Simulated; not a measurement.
Computed with an electronic-structure code, DFT PBE, scalar-relativistic, plane waves, PAW. All cells share a 420 eV cutoff and Γ-centred k meshes spaced at most about 0.3 Å⁻¹ (2π included). No spin polarisation.

Each guess is relaxed in cell and atoms at zero pressure, on a coarse mesh first where it starts far from rest and then on a converged one. The steps can't lower the symmetry of the start, but it can rise. Energies are static (0 K, no zero-point motion).

Two unrelaxed guesses for ScAl₂N₃:

A.

```yaml
crystal:
  lattice:
    - [-1.68055, 1.68055, 7.12997]
    - [1.68055, -1.68055, 7.12997]
    - [1.68055, 1.68055, -7.12997]
  atoms:
    - { symbol: Sc, position: [0.00000, 0.00000, 0.00000] }
    - { symbol: Al, position: [0.66667, 0.66667, 0.00000] }
    - { symbol: Al, position: [0.33333, 0.33333, 0.00000] }
    - { symbol: N, position: [0.83333, 0.83333, 0.00000] }
    - { symbol: N, position: [0.50000, 0.50000, 0.00000] }
    - { symbol: N, position: [0.16667, 0.16667, 0.00000] }
```

B.

```yaml
crystal:
  lattice:
    - [5.07600, -2.93063, 0.00000]
    - [5.07600, 2.93063, 0.00000]
    - [0.00000, 0.00000, 5.41462]
  atoms:
    - { symbol: Sc, position: [0.33333, 0.66667, 0.50000] }
    - { symbol: Sc, position: [0.66667, 0.33333, 0.00000] }
    - { symbol: Al, position: [0.00000, 0.33333, 0.50000] }
    - { symbol: Al, position: [0.66667, 0.00000, 0.50000] }
    - { symbol: Al, position: [0.33333, 0.00000, 0.00000] }
    - { symbol: Al, position: [0.00000, 0.66667, 0.00000] }
    - { symbol: N, position: [0.00000, 0.33333, 0.88000] }
    - { symbol: N, position: [0.66667, 0.00000, 0.88000] }
    - { symbol: N, position: [0.33333, 0.66667, 0.88000] }
    - { symbol: N, position: [0.33333, 0.00000, 0.38000] }
    - { symbol: N, position: [0.00000, 0.66667, 0.38000] }
    - { symbol: N, position: [0.66667, 0.33333, 0.38000] }
```

Problem. Which guess leads to the lower structure, and by how much?

Solution. B ends lower, by 129 meV/atom. A: I4/mmm at 13.4 Å³/atom → I4/mmm at 9.6 Å³/atom; B: Cmc2_1 at 13.4 Å³/atom → Cmc2_1 at 11.7 Å³/atom. Counting N atoms around Al and Sc (those within 1.25 times the shortest such distance or 1.15 times the sum of covalent radii, 1.27 where that leaves under three), the end of A has Sc 6, Al 6 and the end of B has Sc 4, Al 4. End of A. Conventional cell: a = 3.031 Å, c = 12.561 Å. Sc is surrounded by 6 N at 2.14–2.18 Å, 8 Al at 3.03 Å and 4 Sc at 3.03 Å; around Al lie 1 N at 1.96 Å, 5 N at 2.14 Å, 8 Al at 2.94–3.03 Å and 4 Sc at 3.03 Å; around N on a site of symmetry 4/mmm lie 2 Al at 2.14 Å and 4 Sc at 2.14 Å; 1 more site not described. End of B. Conventional cell: a = 9.876 Å, b = 5.680 Å, c = 5.023 Å. Sc has 4 N at 2.10–2.17 Å, 1 N at 2.86 Å, 8 Al at 3.09–3.25 Å and 2 Sc at 3.22 Å; Al has 4 N at 1.90–1.93 Å, 4 Sc at 3.09–3.25 Å, 6 Al at 3.11–3.24 Å and 1 N at 3.12 Å; N on a site of symmetry 1 has 3 Al at 1.90 Å and 1 Sc at 2.10 Å; 1 more site not described.

Ends held by symmetry can be saddle points.
